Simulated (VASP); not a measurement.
# Sc (an interface model) in VASP: further runs, part 2 of 2

VASP 6.6.1. The steps go on from the part before.

### 6 Single point, PBE+D3(BJ)

This run uses another cell than the first one, of 24.73 Å³/atom, 1.004 times its volume.

Input file INCAR:

```
SYSTEM = Sc
PREC = Accurate
ENCUT = 520
EDIFF = 1E-7
ISMEAR = 1
SIGMA = 0.1
LREAL = .False.
LASPH = .True.
NELM = 100
ALGO = Normal
ISIF = 2
LWAVE = .False.
LCHARG = .True.
GGA = PE
IVDW = 12
LVHAR = .True.
NBANDS = 54
KPAR = 2
```

Input file KPOINTS:

```
Automatic mesh
0
Gamma
  16 16 4
  0 0 0
```

Input file POSCAR:

```
Sc                                      
1.0
    3.3185146300      0.0000000000      0.0000000000
   -1.6592573100      2.8739180000      0.0000000000
    0.0000000000      0.0000000000     20.7458012165
  Sc            
     8
Direct
     0.0000000000000000    0.0000000000000000    0.0009795593792007
     0.3333330000000032    0.6666669999999968    0.1250000000000000
     0.0000000000000000    0.0000000000000000    0.2490204406207993
     0.3333330000000032    0.6666669999999968    0.3750000000000000
     0.6666669999999968    0.3333330000000032    0.5009795593792008
     0.3333330000000032    0.6666669999999968    0.6250000000000000
     0.6666669999999968    0.3333330000000032    0.7490204406207992
     0.3333330000000032    0.6666669999999968    0.8750000000000000
```

Potentials or basis: VASP PAW PBE potentials, release 64 (Sc_sv).

Command:

```sh
cat potpaw_PBE.64/Sc_sv/POTCAR > POTCAR
mpirun -np 2 vasp_std > vasp.out
```

OUTCAR:

```text
SYSTEM = Sc
   PREC = Accurate
   ENCUT = 520
   EDIFF = 1E-7
   ISMEAR = 1
   LREAL = .False.
   LASPH = .True.
   NELM = 100
   ISIF = 2
   GGA = PE
   IVDW = 12
 IVDW          = 12

 ion  position               nearest neighbor table
   1  0.000  0.000  0.001-   2 3.21   2 3.21   2 3.21   8 3.24   8 3.24   8 3.24
   2  0.333  0.667  0.125-   1 3.21   3 3.21   1 3.21   3 3.21   1 3.21   3 3.21
   3  0.000  0.000  0.249-   2 3.21   2 3.21   2 3.21   4 3.24   4 3.24   4 3.24
   4  0.333  0.667  0.375-   3 3.24   5 3.24   5 3.24   3 3.24   3 3.24   5 3.24
   5  0.667  0.333  0.501-   6 3.21   6 3.21   6 3.21   4 3.24   4 3.24   4 3.24
   6  0.333  0.667  0.625-   5 3.21   7 3.21   5 3.21   7 3.21   5 3.21   7 3.21
   7  0.667  0.333  0.749-   6 3.21   6 3.21   6 3.21   8 3.24   8 3.24   8 3.24
   8  0.333  0.667  0.875-   1 3.24   7 3.24   7 3.24   1 3.24   1 3.24   7 3.24

  LATTYP: Found a hexagonal cell.
 ALAT       =     3.3185146300
 C/A-ratio  =     6.2515322455

  Lattice vectors:

 A1 = (   3.3185146300,   0.0000000000,   0.0000000000)
 A2 = (  -1.6592573100,   2.8739180000,   0.0000000000)
 A3 = (   0.0000000000,   0.0000000000,  20.7458012165)

Analysis of symmetry for initial positions (statically):
=====================================================================
 Subroutine PRICEL returns:
 Original cell was already a primitive cell.

 Routine SETGRP: Setting up the symmetry group for a
 hexagonal supercell.

 Subroutine GETGRP returns: Found 24 space group operations
 (whereof  6 operations were pure point group operations)
 out of a pool of 24 trial point group operations.

The static configuration has the point symmetry C_3v.
 The point group associated with its full space group is D_6h.

Analysis of symmetry for dynamics (positions and initial velocities):
=====================================================================
 Subroutine PRICEL returns:
 Original cell was already a primitive cell.

 Routine SETGRP: Setting up the symmetry group for a
 hexagonal supercell.

 Subroutine GETGRP returns: Found 24 space group operations
[... 144 lines left out ...]
   IVDW    =    12    specifies the selected vdW correction
   LEPSILON=     F    determine dielectric tensor
   LRPA    =     F    only Hartree local field effects (RPA)
 non-spin polarized calculation
 Methfessel and Paxton  Order N= 1 SIGMA  =   0.10
  energy-cutoff  :      520.00
  volume of cell :      197.86
 maximum number of plane-waves:      5357
 NGX is ok and might be reduce to    28
   NGX = 13   NGY = 13   NGZ = 77

 number of electron      87.9999995 magnetization

 Free energy of the ion-electron system (eV)
  ---------------------------------------------------
  ext. energy  EPLUGINS =         0.00000000
  ---------------------------------------------------
  free energy    TOTEN  =       -49.89542807 eV

  energy without entropy =      -49.89409461  energy(sigma->0) =      -49.89498358

 E-fermi :   3.6746     XC(G=0):  -9.8628

 val. band max:        3.6734976964   @ k =   0.1875   0.1875   0.5000
 cond. band min:       3.6746163551   @ k =   0.4375   0.0000   0.0000
 fundamental gap:      0.0011186587
 Fermi energy:         3.6745921323

 k-point     1 :       0.0000    0.0000    0.0000
  band No.  band energies     occupation
      1     -45.7823      2.00000
      2     -45.7813      2.00000
      3     -45.7385      2.00000
      4     -45.7283      2.00000
      5     -45.7281      2.00000
      6     -45.7183      2.00000
[... 1357 lines left out ...]
     53       4.7424     -0.00000
     54       4.8183     -0.00000

 [... further k-points ...]

------------------------ aborting loop because EDIFF is reached ----------------------------------------

 Edisp (eV)   -3.09360

 E8    (eV) :    -1.5001

  FORCE on cell =-STRESS in cart. coord.  units (eV):
  Direction    XX          YY          ZZ          XY          YZ          ZX
  --------------------------------------------------------------------------------------
  -------------------------------------------------------------------------------------
  Total      -3.58082    -3.58082    -3.13415    -0.00000     0.00000    -0.00000
  in kB     -28.99647   -28.99647   -25.37944    -0.00000     0.00000    -0.00000
  external pressure =      -27.79 kB  Pullay stress =        0.00 kB

 VOLUME and BASIS-vectors are now :
 -----------------------------------------------------------------------------
  energy-cutoff  :      520.00
  volume of cell :      197.86
      direct lattice vectors                 reciprocal lattice vectors
     3.318514630  0.000000000  0.000000000     0.301339639  0.173978519  0.000000000
    -1.659257310  2.873918000  0.000000000     0.000000000  0.347957040  0.000000000
     0.000000000  0.000000000 20.745801216     0.000000000  0.000000000  0.048202525

 POSITION                                       TOTAL-FORCE (eV/Angst)
 -----------------------------------------------------------------------------------
      0.00000      0.00000      0.02032        -0.000000      0.000000      0.003045
     -0.00000      1.91595      2.59323        -0.000000     -0.000000      0.000000
      0.00000      0.00000      5.16613        -0.000000      0.000000     -0.003045
     -0.00000      1.91595      7.77968         0.000000     -0.000000      0.000000
      1.65926      0.95797     10.39322         0.000000     -0.000000      0.003045
     -0.00000      1.91595     12.96613         0.000000     -0.000000      0.000000
      1.65926      0.95797     15.53903         0.000000     -0.000000     -0.003045
     -0.00000      1.91595     18.15258        -0.000000     -0.000000      0.000000
 -----------------------------------------------------------------------------------
    total drift:                                0.003703     -0.002138      0.000000

  FREE ENERGIE OF THE ION-ELECTRON SYSTEM (eV)
  ---------------------------------------------------
  free  energy   TOTEN  =       -52.9890307248 eV

  energy  without entropy=      -52.9876972629  energy(sigma->0) =      -52.98858624
```

Run time: 12 min. Hardware: 2 MPI ranks of Intel Xeon Platinum 8259CL at 2.50GHz (Skylake/Cascade Lake), shared host; peak memory 0.78 GiB.

Results:

```
Free energy                : -52.9890 eV
Pressure                   : -2.8 GPa
Largest force              : 0.003 eV/Å
Band gap on the k mesh     : none (metal or under the smearing width)
Dispersion energy per atom : -0.387 eV
```

Forces in eV/Å, atoms in the order of the input:
```
Sc   0.000  0.000  0.003
Sc   0.000  0.000  0.000
Sc   0.000  0.000 -0.003
Sc   0.000  0.000  0.000
Sc   0.000  0.000  0.003
Sc   0.000  0.000  0.000
Sc   0.000  0.000 -0.003
Sc   0.000  0.000  0.000
```

### 7 Single point, PBE

This run uses another cell than the first one, of 24.73 Å³/atom, 1.004 times its volume.

INCAR: that of step 6 with these lines changed.

```diff
@@ -4,4 +4,4 @@
 EDIFF = 1E-7
-ISMEAR = 1
-SIGMA = 0.1
+ISMEAR = 0
+SIGMA = 0.6
 LREAL = .False.
@@ -14,3 +14,2 @@
 GGA = PE
-IVDW = 12
 LVHAR = .True.
```

KPOINTS is that of step 6.

POSCAR is that of step 6.

Command:

```sh
cat potpaw_PBE.64/Sc_sv/POTCAR > POTCAR
mpirun -np 2 vasp_std > vasp.out
```

It took 38 min on 2 MPI ranks of Intel Xeon Platinum 8259CL at 2.50GHz (Skylake/Cascade Lake), shared host; peak memory 0.78 GiB.

The run converged. Its results:

```yaml
Free_energy: -51.1858 eV
Pressure: 0.7 GPa
Largest_force: 0.013 eV/Å
Band_gap_on_the_k_mesh: none (metal or under the smearing width)
```

Forces on the atoms (eV/Å):
```
Sc   0.000  0.000 -0.013
Sc   0.000  0.000  0.000
Sc   0.000  0.000  0.013
Sc   0.000  0.000  0.000
Sc   0.000  0.000 -0.013
Sc   0.000  0.000  0.000
Sc   0.000  0.000  0.013
Sc   0.000  0.000  0.000
```

Stress tensor (GPa, compression positive):
```
0.23 0.00 0.00
0.00 0.23 0.00
0.00 0.00 1.73
```

Levels at points of the mesh, in eV from the Fermi level:
```
           k point  band 40  band 41  band 42  band 43  band 44  band 45  band 46  band 47  band 48  band 49
(0.00, 0.00, 0.00)    -1.66     0.46     0.53     0.56     0.92     0.94     1.42     1.42     1.44     1.44
(0.50, 0.00, 0.00)    -1.14    -0.51    -0.50    -0.49    -0.28    -0.27    -0.06    -0.06     0.11     1.04
(0.00, 0.00, 0.50)    -1.82     0.49     0.49     0.67     0.67     1.24     1.24     1.46     1.46     1.46
(0.50, 0.00, 0.50)    -1.16    -0.54    -0.54    -0.37    -0.37    -0.16    -0.16     0.03     0.03     1.10
```

### 8 The runs side by side

```tsv
task	level	cell	k mesh	smearing	mesh quality	gap on the mesh (eV)	pressure (GPa)	largest force (eV/Å)
relaxation of cell and atoms	PBE	relaxed	16 × 16 × 4	methfessel-paxton 0.1 eV	not flagged	none	-0.2	-
single point	PBE	P6_3/mmc, 24.73 Å³/atom	16 × 16 × 4	methfessel-paxton 0.1 eV	not flagged	none	-0.2	-
single point	PBE	P6_3/mmc, 24.73 Å³/atom	23 × 23 × 6	methfessel-paxton 0.1 eV	not flagged	none	-0.2	-
single point	PBE	P6_3/mmc, 24.73 Å³/atom	5 × 5 × 2	methfessel-paxton 0.1 eV	coarse	none	-0.1	0.02
single point	PBE+D3(BJ)	P6_3/mmc, 24.73 Å³/atom	16 × 16 × 4	methfessel-paxton 0.1 eV	not flagged	none	-2.8	-
single point	PBE	P6_3/mmc, 24.73 Å³/atom	16 × 16 × 4	gaussian 0.6 eV	not flagged	none	0.7	0.01
```

Alike in all rows: potentials or basis VASP PAW PBE potentials, release 64 (Sc_sv); no spin polarisation; cutoff (eV) 520.

Caveats: some runs use coarse meshes.

Total energies depend on the potentials used, so only differences within one code and one set of settings carry meaning.
